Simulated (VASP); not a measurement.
## SrTe: single point with r2SCAN

Crystal: SrTe.

```
Sr Te
1.0
     0.00000    3.72483    3.72483
     3.72483    0.00000    3.72483
     3.72483    3.72483    0.00000
Sr Te
1 1
Direct
  0.00000 0.00000 0.00000
  0.25000 0.25000 0.25000
```

The cell was built by a generator and needn't be a form met in nature.

```
Program                : VASP 6.6.1
Task                   : single point
Functional             : r2SCAN
Potentials or basis    : VASP PAW PBE potentials, release 64 (Sr_sv, Te)
Cutoff                 : 520 eV
k mesh                 : 4 × 4 × 4
Occupations            : gaussian, width 0.01 eV
Spin                   : no spin polarisation
Dipole correction      : no
Further INCAR settings : ALGO = Normal; EDIFF = 1e-06; NBANDS = 15
```

The pressure is 0.0 GPa. The band gap on the k mesh is 3.23 eV, indirect (least direct gap 3.36 eV).

Levels at points of the mesh, in eV from the valence-band top:
```csv
k point,band 6,band 7,band 8,band 9,band 10,band 11
"(0.00, 0.00, 0.00)",-0.13,-0.13,-0.13,3.23,5.37,5.37
"(0.50, 0.00, 0.00)",-0.96,-0.03,-0.03,4.84,5.43,5.43
"(0.50, 0.50, 0.00)",-1.05,0.00,0.00,3.45,4.76,6.22
```

Run time: 58 s on 1 thread of Intel(R) Xeon(R) Platinum 8488C (Sapphire Rapids), on a shared host, peak memory 0.26 GiB.

Caveat: the PAW data sets were made with another functional, which shifts forces and pressure a little; spin-orbit coupling is left out, which moves the levels of the heavy elements. A k mesh can miss the band edges.
